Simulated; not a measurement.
Notes on LaRuO₃

```
Ru O La
1.0
     4.04364    0.00000    0.00000
     0.00000    4.04364    0.00000
     0.00000    0.00000    4.04364
Ru O La
1 3 1
Direct
  0.00000 0.00000 0.00000
  0.50000 0.00000 0.00000
  0.00000 0.50000 0.00000
  0.00000 0.00000 0.50000
  0.50000 0.50000 0.50000
```

The numbers come from plane-wave PAW DFT: r2SCAN, with U_eff = 1.17 eV on Ru d (all-electron-ortho-atomic projectors), spin-orbit coupling, 500 eV, 6×6×6 Γ-centred k points, fermi-dirac occupations (width 0.1 eV). Nothing was relaxed.

The state carries no moments; the state need not be the lowest.

(1) What does the stress say?

(2) Metal or insulator?

(3) Give the Bader charges.

Origin: a known structure type with other elements, at an estimated volume, so it need not be a known compound. Caveats: started without moments under time reversal, so no moment could form.

Results:

(1) The pressure is -11.1 GPa (compression positive), so with the atoms held at these fractions the cell would first shrink.

(2) It is a metal, with about 3.7 states/eV a cell as the mean within 0.25 eV of the Fermi level, mostly Ru d (64 %) and O p (27 %).

(3) Bader charges in e: La +2.16, Ru +1.54, O -1.23. In the mean La gives up most and O takes most.

Time and hardware: the run behind this (5 atoms in its input) took 89 s (wall time) on 2 threads (processor not recorded). The program was a development build.
